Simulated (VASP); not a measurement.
## From VASP inputs to the unnamed code: MgF$_{2}$ (fluorite)

INCAR

```
EDIFF = 1E-7
ISMEAR = -1
ISIF = 3
NBANDS = 15
LREAL = .FALSE.
LASPH = .TRUE.
SIGMA = 0.02
LCHARG = .FALSE.
ENCUT = 600
LWAVE = .FALSE.
NELM = 120
IBRION = 2
NSW = 40
GGA = PE
PREC = Accurate
EDIFFG = -5E-3
```

KPOINTS

```
KPOINTS created by Atomic Simulation Environment
0
Gamma
10 10 10
0 0 0
```

POSCAR

```
Mg F
 1.0000000000000000
     0.0000000000000000    2.2245811400000002    2.2245811400000002
     2.2245811400000002    0.0000000000000000    2.2245811400000002
     2.2245811400000002    2.2245811400000002    0.0000000000000000
 Mg  F
   1   2
Cartesian
  0.0000000000000000  0.0000000000000000  0.0000000000000000
  1.1122905700000001  1.1122905700000001  1.1122905700000001
  3.3368717100000005  3.3368717100000005  3.3368717100000005
```

VASP ran with the recommended PBE PAW datasets (16 valence electrons in the cell).

Problem. Translate these files to an unnamed-code input.

Solution. 

```yaml
crystal:
  lattice:
    - [0.0, 2.22458114, 2.22458114]
    - [2.22458114, 0.0, 2.22458114]
    - [2.22458114, 2.22458114, 0.0]
  atoms:
    - { symbol: Mg, position: [0.0, 0.0, 0.0] }
    - { symbol: F, position: [0.25, 0.25, 0.25] }
    - { symbol: F, position: [0.75, 0.75, 0.75] }
kpoints:
  mp_grid: { grid: [10, 10, 10] }
hamiltonian:
  xc: pbe
scf:
  occupations: { method: fermi_dirac, width: 0.02 }
relax:
  f_tol: 0.005
  cell: {}
```

Other inputs would serve too.

|  | VASP | unnamed code |
| --- | --- | --- |
| relaxed cell vector lengths | 3.523, 3.523, 3.523 Å | 3.535, 3.535, 3.535 Å |
| relaxed cell volume | 30.91 Å³ | 31.22 Å³ |

Datasets and cutoffs are each program's own. VASP's cell holds 16 valence electrons and the unnamed code's 24.

The PBE relaxation behind this (3 atoms in its input) needed 43 s of wall time on one MPI rank of Intel Xeon Platinum 8488C. Command: `mpirun -np 1 vasp_std`. The host was shared with other jobs.
